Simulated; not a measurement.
Method: DFT PBE, scalar-relativistic, plane waves, PAW. All cells share a 420 eV cutoff and Γ-centred k meshes spaced at most about 0.3 Å⁻¹ (about 0.25 or finer for metals, 2π included). No spin polarisation.

All energies are static (0 K, no zero-point motion).

Two relaxed structures of SnGe₂:

A.

```
CELL_PARAMETERS angstrom
-2.69065 2.69065 4.62454
2.69065 -2.69065 4.62454
2.69065 2.69065 -4.62454
ATOMIC_POSITIONS crystal
Sn 0.00000 0.00000 0.00000
Sn 0.75000 0.25000 0.50000
Ge 0.64456 0.64456 0.00000
Ge 0.39456 0.89456 0.50000
Ge 0.35544 0.35544 0.00000
Ge 0.10544 0.60544 0.50000
```

B.

```
CELL_PARAMETERS angstrom
4.27829 0.00000 0.00000
-2.13914 3.70511 0.00000
0.00000 0.00000 10.65471
ATOMIC_POSITIONS crystal
Sn 0.33333 0.66667 0.55953
Sn 0.66667 0.33333 0.44047
Ge 0.00000 0.00000 0.88220
Ge 0.33333 0.66667 0.81151
Ge 0.00000 0.00000 0.11780
Ge 0.66667 0.33333 0.18849
```

Problem. Which is lower in energy, and by how much?

Solution. B is lower, by 84 meV/atom. A has space group I4_1/amd (No. 141), 22.3 Å³/atom and no gap on its mesh; B has Sn and Ge ordered on diamond sites, space group P-3m1 (No. 164), 28.1 Å³/atom and no gap. Counting Ge atoms around Sn (those within 1.25 times the shortest such distance or 1.15 times the sum of covalent radii, 1.27 where that leaves under three; a plus sign parts nearer from farther groups), A has Sn 4+2 and B has Sn 1. The lower one is the more open, so pressure narrows the difference. Even the lower one lies +0.09 eV/atom against the reference forms of the elements (uncorrected), so neither is stable at this level. Both come from invented guesses. The lowest form computed isn't among them: it has Sn and Ge ordered on diamond sites, space group P-3m1 (No. 164), 28.0 Å³/atom and lies 51 meV/atom below the best shown.

The zero gap of P-3m1 may come from the functional, which often closes small gaps. Cells relaxed within their symmetry can be saddle points. Some types were kept out of the candidates beforehand, so the set may lack a known form.
